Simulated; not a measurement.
Level of theory: DFT PBE, scalar-relativistic, plane waves, PAW. Settings: cutoff 420 eV, Γ-centred meshes spaced at most about 0.3 Å⁻¹, and about 0.25 Å⁻¹ or finer for metals (2π included), Gaussian smearing. No spin polarisation.

Each guess is relaxed in cell and atoms at zero pressure, on a coarse mesh first where it starts far from rest and then on a converged one. The steps can't lower the symmetry of the start, but it can rise. Energies are static (0 K, no zero-point motion).

Two unrelaxed guesses for Zr2Pd2Se:

A.

```
Zr Pd Se
1.0
     3.42784    0.00000    0.00000
     0.00000    3.98416    0.00000
     0.00000    0.00000    7.81024
Zr Pd Se
2 2 1
Direct
  0.00000 0.50000 0.00000
  0.00000 0.00000 0.00000
  0.00000 0.00000 0.25691
  0.00000 0.00000 0.74309
  0.50000 0.00000 0.50000
```

B.

```
Zr Pd Se
1.0
     4.28498    0.00000    0.00000
     0.00000    4.28498    0.00000
     0.00000    0.00000    9.70007
Zr Pd Se
4 4 2
Cartesian
  0.0000 0.0000 4.8500
  2.1425 2.1425 4.8500
  0.0000 2.1425 8.5102
  2.1425 0.0000 1.1899
  0.0000 0.0000 0.0000
  2.1425 2.1425 0.0000
  0.0000 2.1425 6.0374
  2.1425 0.0000 3.6626
  0.0000 2.1425 2.3695
  2.1425 0.0000 7.3305
```

Problem. Which guess leads to the lower structure, and by how much?

Solution. B ends lower, by 0.96 eV/atom. A: Pmmm at 21.3 Å³/atom → Pmmm at 30.1 Å³/atom; B: P4/nmm at 17.8 Å³/atom → P4/nmm at 21.3 Å³/atom. Counting Pd or Zr atoms around Se (for each partner element, those within 1.25 times its shortest distance or 1.15 times the sum of covalent radii, where it is the nearest in units of that sum or under 1.3; a plus sign parts groups by distance over the sum of covalent radii), the end of A has Se 4 and the end of B has Se 8+4. End of A. Conventional cell: a = 2.863 Å, b = 5.648 Å, c = 9.298 Å. Zr on its first site has 4 Zr at 2.82–2.86 Å; around Pd lie 1 Zr at 2.50 Å, 2 Se at 2.58 Å and 2 Pd at 2.86 Å; Se is surrounded by 4 Pd at 2.58 Å and 2 Se at 2.86 Å; 1 more site not described. End of B. Conventional cell: a = 4.087 Å, c = 12.767 Å. Zr on a site of symmetry -4m2 is surrounded by 4 Pd at 2.84 Å, 4 Zr at 2.89 Å and 4 Se at 3.02 Å; Pd on a site of symmetry -4m2 is surrounded by 4 Zr at 2.72 Å and 4 Pd at 2.89 Å; Se has 4 Pd at 2.90 Å, 4 Zr at 3.02 Å and 4 Zr at 3.74 Å; 2 more sites not described.

Ends held by symmetry can be saddle points. Neither end is the lowest form computed: that has space group P6/mmm (No. 191) and lies 30 meV/atom below the better end. Some structure types and database cells were kept out of the candidates from the start, so a known form may be missing.
